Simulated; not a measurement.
Theory: DFT PBE, scalar-relativistic, plane waves, PAW. All cells share a 420 eV cutoff and Γ-centred k meshes spaced at most about 0.3 Å⁻¹ (2π included). No spin polarisation.

Temperature and zero-point effects are left out.

**Question.** Order these relaxed structures of Al3GaO6 by energy, lowest first, with the energy over the lowest of them.
A.

Space group Pm (No. 6). a = 5.265 Å, b = 2.884 Å, c = 8.707 Å, α = 90.00°, β = 92.81°, γ = 90.00°
```tsv
atom	site	symmetry	x	y	z
Al	1a	m	0.6946	0.0000	0.7115
Al	1b	m	0.6323	0.5000	0.3815
Al	1b	m	0.2108	0.5000	0.8671
Ga	1a	m	0.1283	0.0000	0.2077
O	1b	m	0.6761	0.5000	0.5888
O	1a	m	0.4351	0.0000	0.8277
O	1a	m	0.4533	0.0000	0.3337
O	1b	m	0.9363	0.5000	0.3056
O	1b	m	0.2048	0.5000	0.0733
O	1a	m	0.9851	0.0000	0.8149
```

B.

Space group R3:H (No. 146). a = 4.871 Å, b = 4.871 Å, c = 13.244 Å, α = 90.00°, β = 90.00°, γ = 120.00°
```tsv
atom	site	symmetry	x	y	z
Al	3a	3.	0.0000	0.0000	0.1480
Al	3a	3.	0.3333	0.6667	0.0202
Al	3a	3.	0.6667	0.3333	0.1823
Ga	3a	3.	0.3333	0.6667	0.3081
O	9b	1	0.9844	0.2917	0.2498
O	9b	1	0.6624	0.0198	0.0862
```

**Answer.** B (0 meV/atom), A (32 meV/atom). Counting O atoms around Al and Ga (those within 1.25 times the shortest such distance or 1.15 times the sum of covalent radii; a plus sign parts nearer from farther groups; a slash parts the counts of unlike sites): B has Al 6, Ga 3+3; A has Al 4/5, Ga 5. Both come from invented guesses. Shaken at random and relaxed again, A came back. Shaken at random and relaxed again, B came back.

Cells without such a test can be saddle points. Some structure types and database cells were kept out of the candidates from the start, so a known form may be missing.
